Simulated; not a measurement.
System: CoF$_{2}$, 6 atoms in the cell.

These are results of PBE, all-electron LAPW, point nucleus, not measurements.

k-mesh 4×4×6 Γ-centred; Fermi–Dirac smearing of 0.05 eV; starting moments Co1 3, Co2 -3 μB.

```
Co F
1.0
     4.69500    0.00000    0.00000
     0.00000    4.69500    0.00000
     0.00000    0.00000    3.18000
Co F
2 4
Direct
  0.00000 0.00000 0.00000
  0.50000 0.50000 0.50000
  0.30300 0.30300 0.00000
  0.69700 0.69700 0.00000
  0.80300 0.19700 0.50000
  0.19700 0.80300 0.50000
```

(1) Is the cell under compression or tension, and by how much?

Answers

(1) The pressure is 3.10 GPa, so at these settings the cell is compressed and would expand.

The k-mesh is modest, so these values aren't fully converged in k. One magnetic order was tried; another may lie lower.
